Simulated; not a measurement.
## Levels of theory for Cd4TeO3 (ordering on zincblende)

All numbers come from an electronic-structure code. Values at 0 K without nuclear motion; no magnetic order is allowed, and the phase may be a hypothetical one.

The cell is Cd4TeO3, ordered on the zincblende lattice (P-43m) with 8 atoms a cell; cell and atoms were relaxed with r2SCAN. It is cubic, P-43m (No. 215); conventional cell a = 5.415 Å, 19.85 Å³ an atom. O is surrounded by 4 Cd at 2.25 Å; Cd is surrounded by 3 O at 2.25 Å and 1 Te at 2.69 Å; Te is surrounded by 4 Cd at 2.69 Å.

```cif
data_structure
_symmetry_space_group_name_H-M 'P-43m'
_symmetry_Int_Tables_number 215
_cell_length_a 5.4150
_cell_length_b 5.4150
_cell_length_c 5.4150
_cell_angle_alpha 90.000
_cell_angle_beta 90.000
_cell_angle_gamma 90.000
_cell_volume 158.78
loop_
_atom_site_label
_atom_site_type_symbol
_atom_site_symmetry_multiplicity
_atom_site_Wyckoff_symbol
_atom_site_fract_x
_atom_site_fract_y
_atom_site_fract_z
_atom_site_occupancy
O1 O 3 d 0.50000 0.00000 0.00000 1
Cd1 Cd 4 e 0.21318 0.78682 0.78682 1
Te1 Te 1 b 0.50000 0.50000 0.50000 1
```

Relaxed lattice by functional, symmetry kept:

| functional | k mesh | a (Å) | volume (Å³/atom) |
| --- | --- | --- | --- |
| PBE | 6×6×6 | 5.483 | 20.61 |
| r2SCAN | 4×4×4 | 5.415 | 19.85 |

Gaps on the r2SCAN cell, each the least over its mesh and the special points:
```
  level  k mesh  gap (eV)  kind  edges  least direct gap (eV)
    PBE   6×6×6         0     –      –                      –
PBE+SOC   6×6×6         0     –      –                      –
 r2SCAN   6×6×6         0     –      –                      –
```
All runs use a smearing of 0.02 eV.
Wave cutoffs: 420 eV, 500 eV (r2SCAN).

r2SCAN gives a gap of zero: filled and empty bands touch at Γ. PBE+SOC gives a gap of zero: filled and empty bands touch at Γ.

No level opens a gap, but no hybrid is among them, and semilocal functionals can close a real gap.

Only the levels marked +SOC include spin-orbit coupling.

Time and hardware: 5 timed runs behind this (inputs of 8 atoms) took 12 to 56 s of wall time each (median 20 s), on 2 threads of AMD EPYC 7R13 (Zen 3), plus one NVIDIA H100 GPU for one of the runs. Of these: r2SCAN single point, 16 s on 2 threads; PBE band structure, 20 s on 2 threads; r2SCAN relaxation, 30 s on 2 threads; PBE relaxation, 56 s on 2 threads. Launch command of the longest: `dft run input.yaml --threads 2 --pin off --max-ram 29491MiB --backend cpu --events-out ev --progress --plain --runs-dir out`. Each time covers all that its run computed. The hosts were shared, and the program was a development build.
